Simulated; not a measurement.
## Relaxing LiTi3

All numbers below come from an electronic-structure code, DFT PBE, scalar-relativistic, plane waves, PAW. Cutoff 420 eV, Γ-centred k mesh, Gaussian smearing, no spin polarisation in the final step.

LiTi3 was placed on the A15 structure type (Pm-3n, No. 223), with Li in place of Si, Ti in place of Cr, at a guessed volume.

```
Li Ti
1.0
     4.86955    0.00000    0.00000
     0.00000    4.86955    0.00000
     0.00000    0.00000    4.86955
Li Ti
2 6
Direct
  0.00000 0.00000 0.00000
  0.50000 0.50000 0.50000
  0.00000 0.50000 0.25000
  0.00000 0.50000 0.75000
  0.25000 0.00000 0.50000
  0.75000 0.00000 0.50000
  0.50000 0.75000 0.00000
  0.50000 0.25000 0.00000
```

Cell and atoms relax at zero pressure; the relaxation can't lower the symmetry of the start. After a coarse first stage the cell is made exact in the group found at 0.06 Å.

Energies over the elements count from the elements' standard structures at the same level, with no empirical corrections.

**Question.** Which crystal results?

**Answer.** It keeps Pm-3n (No. 223). The result has the A15 structure. Conventional cell: a = 5.109 Å. Around Li lie 12 Ti at 2.86 Å; Ti has 2 Ti at 2.55 Å, 4 Li at 2.86 Å and 8 Ti at 3.13 Å.

```
Li Ti
1.0
     5.10872    0.00000    0.00000
     0.00000    5.10872    0.00000
     0.00000    0.00000    5.10872
Li Ti
2 6
Direct
  0.00000 0.00000 0.00000
  0.50000 0.50000 0.50000
  0.00000 0.50000 0.25000
  0.00000 0.50000 0.75000
  0.25000 0.00000 0.50000
  0.75000 0.00000 0.50000
  0.50000 0.75000 0.00000
  0.50000 0.25000 0.00000
```

**Question.** What are its volume, energy, density and gap?

**Answer.** The volume per atom is 16.67 Å³ and the density is 3.75 g/cm³. The energy over the elements is 0.32 eV/atom and the gap on the 8×8×8 mesh is 0 eV (a metal).

The final run used a 8×8×8 mesh on its 8-atom cell and 0.10 eV smearing. The k mesh leaves about 4 meV/atom of noise in metals. Symmetry constrained the relaxation, so the result can be a saddle point. The steps took of the order of 80 core-seconds in all.

Cost: 3 runs of about 1.3 core-minutes in all, on Arm Neoverse V2 (shared hosts).